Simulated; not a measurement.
Method: DFT PBE, scalar-relativistic, plane waves, PAW. All cells share a 420 eV cutoff and Γ-centred k meshes spaced at most about 0.3 Å⁻¹ (about 0.25 or finer for metals, 2π included). No spin polarisation.

Temperature and zero-point effects are left out.

Two relaxed structures of Ga₄TeAs:

A.

```xyz
6
Lattice="4.9722 0.0000 0.0000 0.0000 4.9722 0.0000 0.0000 0.0000 7.8953" Properties=species:S:1:pos:R:3 pbc="T T T"
Ga    2.4861    0.0000    0.0000
Ga    0.0000    2.4861    0.0000
Ga    0.0000    0.0000    2.7107
Ga    0.0000    0.0000    5.1846
Te    2.4861    2.4861    3.9476
As    0.0000    0.0000    0.0000
```

B.

```xyz
6
Lattice="0.0000 4.0353 4.0353 4.0353 0.0000 4.0353 4.0353 4.0353 0.0000" Properties=species:S:1:pos:R:3 pbc="T T T"
Ga    3.0287    3.0287    5.0419
Ga    3.0287    5.0419    3.0287
Ga    5.0419    3.0287    3.0287
Ga    5.0419    5.0419    5.0419
Te    0.0000    0.0000    0.0000
As    2.0176    2.0176    2.0176
```

Question: Which is lower in energy, and by how much?

Answer: B is lower, by 232 meV/atom. A has space group P4/mmm (No. 123), 32.5 Å³/atom and no gap on its mesh; B has space group F-43m (No. 216), 21.9 Å³/atom and no gap. The shortest distance is 2.47 Å (Ga–Ga) in A and 2.85 Å (Ga–Ga) in B. The denser one is the lower, and pressure would at first widen the difference. Even the lower one lies +0.21 eV/atom against the reference forms of the elements (uncorrected), so neither is stable at this level. In A, around Ga on a site of symmetry mmm lie 2 As at 2.49 Å; Te is surrounded by 8 Ga at 3.73 Å (long contacts); As has 4 Ga at 2.49 Å and 2 Ga at 2.71 Å; 1 more site not described. In B, around Ga lie 6 Ga at 2.85–2.86 Å, 3 As at 3.35 Å and 3 Te at 3.35 Å; Te has 12 Ga at 3.35 Å and 4 As at 3.49 Å; As is surrounded by 12 Ga at 3.35 Å and 4 Te at 3.49 Å. Both come from invented guesses. The lowest form computed isn't among them: it has space group P4/mmm (No. 123), 21.7 Å³/atom and lies 130 meV/atom below the best shown.

These runs have no spin–orbit coupling, which can matter for Te. In P4/mmm, F-43m an odd number of electrons in the primitive cell allows no gap without spin; a larger cell or a magnetic state could open one. Cells relaxed within their symmetry can be saddle points. Some types were kept out of the candidates beforehand, so the set may lack a known form.
